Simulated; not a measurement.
# What a trial cell of SiN2 relaxes into

Theory: DFT PBE, scalar-relativistic, plane waves, PAW. Cutoff 420 eV, Γ-centred k mesh, Gaussian smearing, no spin polarisation in the final step.

The start puts SiN2 on the sites of a reported YCd2 cell (P-3m1, No. 164), with Si in place of Y, N in place of Cd, at a guessed volume.

```
CELL_PARAMETERS angstrom
3.56611 0.00000 0.00000
-1.78306 3.08834 0.00000
0.00000 0.00000 2.55735
ATOMIC_POSITIONS crystal
Si 0.00000 0.00000 0.00000
N 0.33333 0.66667 0.47830
N 0.66667 0.33333 0.52170
```

Cell and atoms relax at zero pressure; the relaxation can't lower the symmetry of the start.

Formation energies are uncorrected and refer to the elements' standard structures at the same level (N₂ as a molecule).

Task: Describe the relaxed structure.

Result: It keeps P-3m1 (No. 164), but not the shape of the type it started on. The result has the cadmium iodide structure. Conventional cell: a = 2.885 Å, c = 3.756 Å. Si is coordinated by 6 N at 1.88 Å; N is coordinated by 3 Si at 1.88 Å.

```xyz
3
Lattice="2.8849 0.0000 0.0000 -1.4425 2.4984 0.0000 0.0000 0.0000 3.7555" Properties=species:S:1:pos:R:3 pbc="T T T"
Si    0.0000    0.0000    0.0000
N     0.0000    1.6656    0.8733
N     1.4425    0.8328    2.8822
```

Task: What are its volume, energy, density and gap?

Result: The volume per atom is 9.0 Å³ and the density is 3.4 g/cm³. The energy over the elements is 0.57 eV/atom. The gap on the 18×18×18 mesh is 0 eV (a metal).

The final run used a 18×18×18 mesh on its 3-atom cell and 0.10 eV smearing. For metals, differences of a few meV/atom aren't resolved. No dispersion correction is applied, so the spacing between layers, chains or molecules is poorly fixed, and with it the volume and density. Symmetry constrained the relaxation, so the result can be a saddle point.

Cost: 2 runs of about 4.5 core-minutes in all, on Arm Neoverse V1 (shared hosts).